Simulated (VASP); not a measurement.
# WC: surface energy

WC, slab, 14 atoms in the cell. R2SCAN; PAW potentials W_sv, C (PBE set).

Crystal: WC, P-6m2; Vacuum (Å): 12; k-point spacing in the plane (1/Å): 0.25; Face: (1 1 0); Atomic planes: 7; Free planes on each face: 1; Starting cell: bulk cell relaxed first with the same functional.

## Input

INCAR.step1:
```
SYSTEM = WC
PREC = Accurate
ENCUT = 525
EDIFF = 1E-6
ISMEAR = 1
SIGMA = 0.1
LREAL = .FALSE.
LASPH = .TRUE.
ALGO = Normal
NELM = 120
LWAVE = .FALSE.
LCHARG = .FALSE.
METAGGA = R2SCAN
LMIXTAU = .TRUE.
KPAR = 4
```

INCAR.step3, as INCAR.step1 but for:
```
+ LVHAR = .TRUE.
+ LVACPOTAV = .TRUE.
+ LDIPOL = .TRUE.
+ IDIPOL = 3
+ DIPOL = 0.5 0.5 0.5
+ IBRION = 2
+ NSW = 80
+ EDIFFG = -0.02
+ ISIF = 2
```

KPOINTS.step1:
```
Automatic mesh
0
Gamma
  9 5 36
  0 0 0
```

KPOINTS.step2:
```
Automatic mesh
0
Gamma
  9 5 1
  0 0 0
```

POSCAR.step1:
```
WC
1.0
    2.8405521223      0.0000000000      0.0000000000
    0.0000000000      5.0509105495      0.0000000000
    0.0000000000      2.5254552747      1.4580722827
W C
1 1
Direct
    0.0000000000      0.0000000000      0.0000000000
    0.5000000000      0.6666666700      0.0000000000
```

POSCAR.step2:
```
WC
1.0
    2.8405521223      0.0000000000      0.0000000000
    0.0000000000      5.0509105495      0.0000000000
    0.0000000000      0.0000000000     20.7484336947
W C
7 7
Direct
    0.0000000000      0.2500000000      0.2891784550
    0.0000000000      0.7500000000      0.3594523033
    0.0000000000      0.2500000000      0.4297261517
    0.0000000000      0.7500000000      0.5000000000
    0.0000000000      0.2500000000      0.5702738483
    0.0000000000      0.7500000000      0.6405476967
    0.0000000000      0.2500000000      0.7108215450
    0.5000000000      0.9166666700      0.2891784550
    0.5000000000      0.4166666700      0.3594523033
    0.5000000000      0.9166666700      0.4297261517
    0.5000000000      0.4166666700      0.5000000000
    0.5000000000      0.9166666700      0.5702738483
    0.5000000000      0.4166666700      0.6405476967
    0.5000000000      0.9166666700      0.7108215450
```

POSCAR.step3:
```
WC
1.0
    2.8405521223      0.0000000000      0.0000000000
    0.0000000000      5.0509105495      0.0000000000
    0.0000000000      0.0000000000     20.7484336947
W C
7 7
Selective dynamics
Direct
    0.0000000000      0.2500000000      0.2891784550  T T T
    0.0000000000      0.7500000000      0.3594523033  F F F
    0.0000000000      0.2500000000      0.4297261517  F F F
    0.0000000000      0.7500000000      0.5000000000  F F F
    0.0000000000      0.2500000000      0.5702738483  F F F
    0.0000000000      0.7500000000      0.6405476967  F F F
    0.0000000000      0.2500000000      0.7108215450  T T T
    0.5000000000      0.9166666700      0.2891784550  T T T
    0.5000000000      0.4166666700      0.3594523033  F F F
    0.5000000000      0.9166666700      0.4297261517  F F F
    0.5000000000      0.4166666700      0.5000000000  F F F
    0.5000000000      0.9166666700      0.5702738483  F F F
    0.5000000000      0.4166666700      0.6405476967  F F F
    0.5000000000      0.9166666700      0.7108215450  T T T
```

Commands (each step's output is kept before the next begins):
```
cat potpaw_PBE.64/W_sv/POTCAR potpaw_PBE.64/C/POTCAR > POTCAR
cp INCAR.step1 INCAR
cp KPOINTS.step1 KPOINTS
cp POSCAR.step1 POSCAR
mpirun -np 4 vasp_std > vasp.out
rm WAVECAR CHG
cp KPOINTS.step2 KPOINTS
cp POSCAR.step2 POSCAR
mpirun -np 4 vasp_std > vasp.out
rm WAVECAR CHG
cp INCAR.step3 INCAR
cp POSCAR.step3 POSCAR
mpirun -np 4 vasp_std > vasp.out
```

## Result

- Surface energy (J/m²): 4.02
- Surface energy, atoms not relaxed (J/m²): 4.56
- Work function, upper and lower face (eV): 4.63, 4.63

Work function: 4.63 eV on both faces.

Spacings from the top against the bulk: -8.8 %, -0.0 %, -0.0 %.

VASP 6.6.1 took 2972 s on 4 cores (Intel Xeon 6975P-C (Granite Rapids)), a shared host.
